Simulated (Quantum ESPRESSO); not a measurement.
The system is AlCl.

```
Al Cl
1.0
     0.00000    2.84863    2.84863
     2.84863    0.00000    2.84863
     2.84863    2.84863    0.00000
Al Cl
1 1
Cartesian
  2.8486 2.8486 2.8486
  0.0000 0.0000 0.0000
```

The cell was built by a generator and needn't be a form met in nature.

Base run:

```yaml
Program: Quantum ESPRESSO 7.5
Functional: PBE
Potentials_or_basis: SG15 PBE 1.2
Cutoff: 1020 eV
Density_cutoff: 4082 eV
k_mesh: 8 × 8 × 8
Occupations: fermi-dirac, width 0.05 eV
Spin: no spin polarisation
```

Its results: pressure 6.0 GPa.

Task: The run is repeated on the same cell with these changes: functional from PBE to revPBE. What comes out?

Result: Pressure 7.3 GPa.

revPBE binds less tightly than PBE, so the same cell stands under more pressure.

Caveats: this potential file gives levels or pressures that part from those of other sets; the potentials were made for another functional, which shifts forces and pressure (some runs).

Wall time of the runs with 2 atoms in the input: PBE band structure, 56 s; revPBE band structure, 56 s. They ran on one thread of Arm Neoverse V2. The times give a sense of scale, and aren't a controlled comparison. The hosts were shared with other jobs, which can slow a run.
